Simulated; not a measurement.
A relaxed cell of Ti₂C is given with its symmetry left out. The cell was found from a structure generator's guess, not taken from experiment.

These are results of DFT PBE, scalar-relativistic, plane waves, PAW, not measurements. Cutoff 420 eV, Γ-centred mesh, Gaussian smearing, no spin polarisation.

```
Ti C
1.0
     3.07294    0.00000    0.00000
    -1.53647    2.66124    0.00000
     0.00000    0.00000    9.76629
Ti C
4 2
Direct
  0.00000 0.00000 0.62118
  0.00000 0.00000 0.12118
  0.66667 0.33333 0.38556
  0.33333 0.66667 0.88556
  0.33333 0.66667 0.50506
  0.66667 0.33333 0.00506
```

Energies over the elements count from the elements' standard structures at the same level, with no fitted energy shifts.

(1) Find its symmetry and describe it.

(2) How far does it lie from the elements in energy?

(3) Is it a metal?

Results:

(1) P6_3mc (No. 186). Conventional cell: a = 3.073 Å, c = 9.766 Å. Ti on its first site has 3 C at 2.11 Å and 12 Ti at 2.91–3.13 Å; Ti on its second site is surrounded by 3 C at 2.12 Å and 12 Ti at 2.91–3.13 Å; around C lie 6 Ti at 2.11–2.12 Å.

(2) −0.62 eV/atom.

(3) Yes, bands cross the Fermi level on the 12×12×4 mesh.

The last run used a 12×12×4 mesh (in the run's order of axes) for its 6-atom cell and Gaussian smearing of 0.10 eV. The end has Cmc2_1 (No. 36) at a tolerance of 0.01 Å; the cell shown is made exact in the group found at 0.05 Å. The reference form of C is held partly by dispersion forces, which this level lacks. Symmetry constrained the relaxation, so the result can be a saddle point. Another cell of the same search, in Fd-3m, lies 40 meV/atom lower, so this cell isn't the stable form at this level.

Wall times, where recorded: PBE single point (6 atoms), 73 s; PBE cell relaxation (3 runs, 6 to 12 atoms), 98 s to 7.7 min each. They ran on one thread of AMD EPYC (Zen 3). Launch command: `dft run input.yaml --threads 1 --pin off --max-ram 2560MiB --backend cpu --events-out ev --progress --plain --runs-dir out`. Each time covers all that its run computed. The hosts were shared, and the program was a development build.
